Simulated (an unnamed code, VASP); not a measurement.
NbSi: VASP beside the unnamed code

```
Nb Si
1.0
     0.00000    2.57383    2.57383
     2.57383    0.00000    2.57383
     2.57383    2.57383    0.00000
Nb Si
1 1
Direct
  0.00000 0.00000 0.00000
  0.50000 0.50000 0.50000
```

Change from the starting cell: species swapped into the YP type (Fm-3m, No. 225).

Alike in both runs: functional PBE; k mesh 18 × 18 × 18; occupations gaussian, width 0.1 eV; no spin polarisation.

The unnamed code relaxed the structure, and its values are those at the end. VASP's run is a single point on that final structure, the one shown.

|  | VASP | unnamed code |
| --- | --- | --- |
| version | VASP 6.6.1 | unnamed code |
| potentials or method | VASP PAW PBE potentials, release 64 (Nb_sv, Si) | scalar-relativistic, plane waves, PAW |
| plane-wave cutoff (eV) | 520 | 420 |
| valence electrons in the cell | 17 | 17 |

|  | VASP | unnamed code | unnamed code less VASP |
| --- | --- | --- | --- |
| gap on the k mesh at the Fermi level (eV) | none | none | - |
| pressure (GPa) | -0.2 | 0.0 | +0.18 |

A gap of «none» marks a metal or a gap that the smearing closes.

Run times:

|  | VASP | unnamed code |
| --- | --- | --- |
| wall time | not given | 21 s |
| run on | 1 core | 1 thread |
| processor | Intel Xeon Platinum 8488C (Sapphire Rapids) | Arm Neoverse V1 |
| launch command | `mpirun -np 1 vasp_std > vasp.out` | `dft run input.yaml --threads 1 --pin off --max-ram 2048MiB --backend cpu --events-out ev --progress --plain --runs-dir out` |

Each time is that of a single run on a host shared with other jobs, which can slow it. The unnamed code's time covers its whole relaxation, of 4 steps. The unnamed code was a development build.
